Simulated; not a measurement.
A single layer of AsP after relaxation (a trial structure of the honeycomb type):

```
CELL_PARAMETERS angstrom
3.42372 0.00000 0.00000
-1.71186 2.96503 0.00000
0.00000 0.00000 28.00000
ATOMIC_POSITIONS crystal
P 0.33333 0.66667 0.52364
As 0.66667 0.33333 0.47636
```

Method: DFT PBE+D3(BJ), scalar-relativistic, plane waves, PAW. Plane waves to 420 eV, a k mesh through Γ of 9×9×1 on the computed 2-atom cell and Gaussian smearing (0.02 eV); no spin polarisation. The sheet is isolated along c (Coulomb cut-off).

Task: What do its bands look like near the Fermi level?

Result: Path Γ–M–K–Γ, 16 steps a segment, one row in 2; levels in eV from the Fermi level, bands counted among those of the PAW valence electrons:

```
k (1/Å) point band 8  band 9  band 10  band 11  band 12  band 13
  0.000      Γ   -1.45   -0.89    -0.89     1.97     2.89     2.89
  0.132          -1.45   -1.42    -1.02     2.30     2.88     3.04
  0.265          -2.53   -1.35    -1.33     2.07     3.40     3.53
  0.397          -3.61   -1.75    -1.22     1.55     3.76     4.02
  0.530          -4.44   -2.15    -1.18     1.10     3.86     3.99
  0.662          -4.78   -2.48    -1.35     0.89     3.32     4.08
  0.795          -4.69   -2.73    -1.75     0.94     2.83     4.08
  0.927          -4.42   -2.88    -2.19     1.09     2.52     4.05
  1.060      M   -4.26   -2.93    -2.41     1.16     2.41     4.04
  1.136          -4.28   -3.04    -2.41     1.34     2.39     3.98
  1.212          -4.36   -3.26    -2.40     1.81     2.32     3.83
  1.289          -4.57   -3.42    -2.39     2.11     2.49     3.70
  1.365          -4.89   -3.44    -2.38     1.89     3.14     3.65
  1.442          -5.23   -3.36    -2.41     1.62     3.69     3.73
  1.518          -5.51   -3.22    -2.48     1.37     3.80     4.11
  1.595          -5.69   -3.03    -2.61     1.21     3.94     4.24
  1.671      K   -5.75   -2.84    -2.78     1.15     4.07     4.20
  1.824          -5.54   -3.36    -2.31     1.36     3.57     4.49
  1.977          -5.00   -3.96    -1.79     1.87     2.91     4.65
  2.130          -4.40   -4.24    -1.36     2.37     2.57     4.55
  2.283          -4.44   -3.35    -1.15     2.20     3.01     4.45
  2.436          -3.87   -2.44    -1.17     2.25     3.04     4.41
  2.589          -2.81   -1.62    -1.29     2.42     2.85     3.96
  2.742          -1.59   -1.41    -1.07     2.40     2.78     3.17
  2.895      Γ   -1.45   -0.89    -0.89     1.97     2.89     2.89
```

Band gap: 1.77 eV.

Timing: the PBE+D3(BJ) single point behind this (2 atoms in its input) took 34 s of wall time on one thread (processor not recorded). The program was a development build.
